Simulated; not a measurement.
input.yaml

```yaml
crystal:
  lattice:
    - [0.0, 2.0668332624, 2.0668332624]
    - [2.0668332624, 0.0, 2.0668332624]
    - [2.0668332624, 2.0668332624, 0.0]
  atoms:
    - { symbol: Ti, position: [0.0, 0.0, 0.0], spin: 1.0 }
hamiltonian:
  xc: pbe
  pseudopotentials:
    kind: paw
    paw:
      Ti: "pseudopotentials/Ti.paw"
basis:
  ecutwfc: 420
  fft_grid_basis: typed
kpoints:
  mp_grid: { grid: [13, 13, 13], shift: [0, 0, 0] }
magnetization:
  spin_polarized: true
scf:
  occupations: { method: fermi_dirac, width: 0.05 }
relax:
  max_steps: 60
  f_tol: 0.01
  cell: {}
```

Output

```
Engine: dft, x86_64-unknown-linux-gnu
Pseudopotentials: kind: paw
Pseudopotential: Ti, paw, valence charge 12, recommended cutoff 420 eV (normal) 
Functional definition: PBE
  parameter kappa = 0.804
  parameter beta = 0.06672455060314922
  exchange = pbe_x(kappa = kappa, mu = beta*pi^2/3)
  correlation = pbe_c(beta = beta)
Crystal: 1 atoms, lattice volume = 17.658 Å³
Basis set: ecut = 420 eV, 331 PW (Γ), exchange–correlation on 40×40×40 points (8 copies of the dense FFT grid, shifted against one another)
Bands: 11, of which v1, the nominal top of the filled ones, is band 6 counted from 1 (5 counted from 0)
Symmetry: 48 space group operations
Space group: Fm-3m (ITA 225), of the structure as read, at distance tolerance 2.6e-5 Å
Magnetic group: BNS 225.116 (UNI 1618), of the structure as read, at distance tolerance 2.6e-5 Å
k-points: 84 of 2197
Non-local potential: Ti, projectors of the file, l = 0: 3, l = 1: 2, l = 2: 3, l = 3: 1
PAW form: soft (Blöchl's): semilocal exchange-correlation on the pseudo side does not see the compensation charge
PAW one-centre angular grid: Ti, 590 points (default); XC on 64 Gauss nodes
Initial density: superposition of atomic densities (chi_scale 0.1, normalization cell)
Starting moments: Σ|m| = 1 μB on 1 of 1 site
Initial wavefunctions: pseudopotential atomic-orbital guess
Functional: x = pbe(κ = 0.804, μ = 0.2195149727645171), c = pbe(β = 0.06672455060314922)
SCF iter   1: F=—  HF=-2499.759700 eV  |F-HF|=—  |Δ(HF+E_count)|=         —  Δρ=5.36e-2 (↑5.36e-2 ↓1.12e-2)  dr2=6.21e-1  dr2_m=1.11e-1  M=0.687 μB ∫|m|=0.687 μB  β_m=0.30  ethr=3.10e-3  ⟨swp⟩=4.4  Hψ=9007  notcnv=0
Mixer restart at iter 1: flushing history
SCF iter   2: F=—  HF=-2499.470222 eV  |F-HF|=—  |Δ(HF+E_count)|=   2.89e-1  Δρ=2.72e-2 (↑2.72e-2 ↓1.28e-2)  dr2=7.55e-2  dr2_m=5.58e-2  M=0.667 μB ∫|m|=0.667 μB  β_m=0.40  ethr=3.10e-3  ⟨swp⟩=2.2  Hψ=4056  notcnv=0  defer=41
SCF iter   3: F=—  HF=-2499.593428 eV  |F-HF|=—  |Δ(HF+E_count)|=         —  Δρ=2.85e-2 (↑2.63e-2 ↓2.85e-2)  dr2=3.38e-3  dr2_m=1.20e-1  M=0.268 μB ∫|m|=0.268 μB  β_m=0.40  ethr=6.29e-4  ⟨swp⟩=2.6  Hψ=3186  notcnv=0  defer=42
Mixer restart at iter 3: flushing history
SCF iter   4: F=—  HF=-2499.599461 eV  |F-HF|=—  |Δ(HF+E_count)|=   6.03e-3  Δρ=1.95e-2 (↑1.74e-2 ↓1.95e-2)  dr2=1.40e-3  dr2_m=5.43e-2  M=0.218 μB ∫|m|=0.218 μB  β_m=0.70  ethr=2.82e-5  ⟨swp⟩=2.7  Hψ=3267  notcnv=0  defer=42
SCF iter   5: F=—  HF=-2499.614225 eV  |F-HF|=—  |Δ(HF+E_count)|=   1.48e-2  Δρ=2.75e-3 (↑2.75e-3 ↓1.85e-3)  dr2=3.08e-4  dr2_m=7.39e-4  M=0.074 μB ∫|m|=0.075 μB  β_m=0.76  ethr=1.17e-5  ⟨swp⟩=2.0  Hψ=3659  notcnv=0  defer=42
...
SCF iter   3: F=—  HF=-2499.616996 eV  |F-HF|=—  |Δ(HF+E_count)|=   1.46e-9  Δρ=5.19e-7 (↑5.19e-7 ↓5.19e-7)  dr2=9.62e-11  dr2_m=3.69e-17  M=0.000 μB ∫|m|=0.000 μB  β_m=0.62  ethr=5.00e-12  ⟨swp⟩=3.0  Hψ=2750  notcnv=0
SCF iter   4: F=—  HF=-2499.616996 eV  |F-HF|=—  |Δ(HF+E_count)|=  4.12e-10  Δρ=2.85e-7 (↑2.85e-7 ↓2.84e-7)  dr2=2.76e-11  dr2_m=2.51e-17  M=0.000 μB ∫|m|=0.000 μB  β_m=0.81  ethr=1.00e-12  ⟨swp⟩=2.7  Hψ=2773  notcnv=0
SCF iter   5: F=—  HF=-2499.616996 eV  |F-HF|=—  |Δ(HF+E_count)|=  3.84e-10  Δρ=6.65e-8 (↑6.64e-8 ↓6.65e-8)  dr2=3.43e-12  dr2_m=4.57e-18  M=0.000 μB ∫|m|=0.000 μB  β_m=0.90  ethr=1.00e-12  ⟨swp⟩=2.7  Hψ=2712  notcnv=0
SCF iter   6: F=-2499.616996 eV  HF=-2499.616996 eV  |F-HF|=2.73e-12  |Δ(HF+E_count)|=  2.82e-11  Δρ=3.26e-8 (↑3.26e-8 ↓3.26e-8)  dr2=8.29e-13  dr2_m=3.82e-19  M=0.000 μB ∫|m|=0.000 μB  ethr=1.00e-12  ⟨swp⟩=3.2  Hψ=6348  notcnv=0
the starting moments were not kept: the SCF closed with an absolute magnetisation of 1.9e-9 μB, where they sum to 1 μB in size (1 site). That is at most 0.1 of that sum. Measured as dr2_m measures the in/out step, that magnetisation stands 1.1e-18 eV from none, at or under the dr2_threshold of 1.0e-11 eV: it is no larger than a step whose dr2_m would equal this threshold.
SCF 4 converged in 6 iterations: F = -2499.616996 eV  dr2 = 8.29e-13
relax step   4: F+E_penalty+E_count = -2499.61699550 eV  Δ(F+E_penalty+E_count) = +2.499e-5 eV  max|allowed force component| = 0.000e0 eV/Å  Δτ_max = 0.0000 Å  P = -0.035 GPa  Ω = 17.379 Å³  stress off target by 3.47e-2 GPa  SCF on the basis re-selected at this cell (its energy is not comparable with the rows above)  (6 SCF iters)
basis re-selected at this cell: Δ(F+E_penalty+E_count) = +2.499e-5 eV, ΔP = +0.003 GPa vs the last step (what re-selecting the basis moved, of the pressure what is left beyond the Pulay correction that the steps carried, after the strain that the cell walked since its last selection, with what the two solves' SCF thresholds leave and, on support functions, any second-order correction that the steps lacked; it is no measure of the basis error at this ecutwfc). This SCF's stress stands 3.47e-2 GPa from its target on what of the cell is left free (relax.cell.stress_tol is 5.00e-2 GPa) and its largest allowed force component is 0.00e0 eV/Å (relax.f_tol is 1.00e-2 eV/Å): within both
SCF converged after 6 iterations
Magnetization: 0.0000 μB (6.0000 up, 6.0000 down)
Absolute magnetization: 0.0000 μB (∫|ρ↑−ρ↓|, with the PAW one-centre terms)
Spin contamination: 0.0000 ħ² per cell (⟨S²⟩ above its minimum at these occupations)
Per-site moments (μB) at R_I (Å): [(1.4339748090071815e-9, 1.1993260096904956)]
Free energy (F): -2499.616996 eV
Harris-Foulkes:  -2499.616996 eV  (|F-HF|=2.73e-12)
Internal energy: -2499.604252 eV  (E = F + TS)
E sigma→0 (E₀):  -2499.610624 eV
Entropy (-TS):   -0.012744 eV (-12.744 meV/atom)
Fermi energy:    13.247354 eV
--- Per-component energies (eV) ---
  E_band       = -157.240646
  E_kinetic    = 272.495108
  E_local      = -813.201667  (includes V_loc(G=0)·N_el)
  E_nonlocal   = 8.147780
  E_hartree    = 334.084908
  E_xc         = -97.440723
  E_vxc        = -121.902927  (∫ρ·V_xc dr)
  E_paw        = -1047.624705  (= ΣΔE_a)
  E_vpaw       = -170.948828  (= ΣTr[D̂ρ^β])
  E_aug_tail   = 0.000104  (compensation charges beyond the density's cutoff)
  E_ewald      = -1156.065057
  E_smearing   = -0.012744  (= −TS)
  E_closure    = 0.000000  (closes the sum)
  Σ components = -2499.616996   (vs F -2499.616996, Δ=0.00e0)
--- Forces (eV/Å), atoms counted from 1 ---
  atom   1  Ti    -0.00000000    -0.00000000     0.00000000
  max |Σ_I F_I| component: 2.67e-32 eV/Å
--- Stress (GPa, compression-positive) ---
       -0.034667       0.000000      -0.000000
        0.000000      -0.034667       0.000000
       -0.000000       0.000000      -0.034667
  P = ⅓ Tr σ = -0.0347 GPa (-0.347 kbar)
--- Relaxed structure (3 steps of the walk, 2 accepted, 1 SCFs on fresh bases) ---
  F+E_penalty+E_count = -2499.61699550 eV   max|allowed force component| = 0.000e0 eV/Å   (the final SCF, on the basis selected at the relaxed cell)
  cell:  # Å, volume = 17.3790 Å³
    - [-5.09537203289559e-35, 2.055882555892248, 2.055882555892248]
    - [2.055882555892248, 4.458450528783641e-35, 2.055882555892248]
    - [2.055882555892248, 2.055882555892248, -6.369215041119487e-36]
  atoms:
    - { symbol: Ti, position: [0.0, 0.0, 0.0] }
```

A run of the PBE relaxation behind this took 4 s of wall time on 2 threads of Arm Neoverse V2, with a peak memory of 0.28 GiB. Launch command: `dft run input.yaml --threads 2 --pin off --max-ram 6144MiB --backend cpu --events-out ev --progress --plain --runs-dir out`. The host was shared, so the time is rough. The program was a development build.
